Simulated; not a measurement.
Crystal: HgS.

```
CELL_PARAMETERS angstrom
3.84237 0.00000 0.00000
-1.92118 3.32759 0.00000
0.00000 0.00000 3.49178
ATOMIC_POSITIONS crystal
Hg 0.00000 0.00000 0.00000
S 0.33333 0.66667 0.50000
```

The cell was built by a generator and needn't be a form met in nature.

Base run:

- Program: an electronic-structure code
- Functional: PBE
- Potentials or basis: built-in PAW
- Cutoff: 420 eV (not typed: the program's choice for these potentials)
- k mesh: 8 × 8 × 8
- Occupations: fermi-dirac, width 0.05 eV
- Spin: no spin polarisation

Its results: band gap on the k mesh none (metal or under the smearing width); pressure 0.0 GPa.

The run is repeated on the same cell with these changes: functional from PBE to LDA. What comes out?

Band gap on the k mesh none (metal or under the smearing width); pressure -6.3 GPa.

LDA binds more tightly than PBE, so the same cell stands under less pressure.

Caveats: spin-orbit coupling is left out, which moves the levels of the heavy elements; the PAW data sets come from PBE, with cores solved anew for the run's functional, which leaves a small shift of forces and pressure (some runs).

Wall time of the runs with 2 atoms in the input: LDA band structure, 3.3 s; PBE band structure, 4.1 s. They ran on 2 threads of Arm Neoverse V2. The times give a sense of scale, and aren't a controlled comparison. The hosts were shared, and the program was a development build.
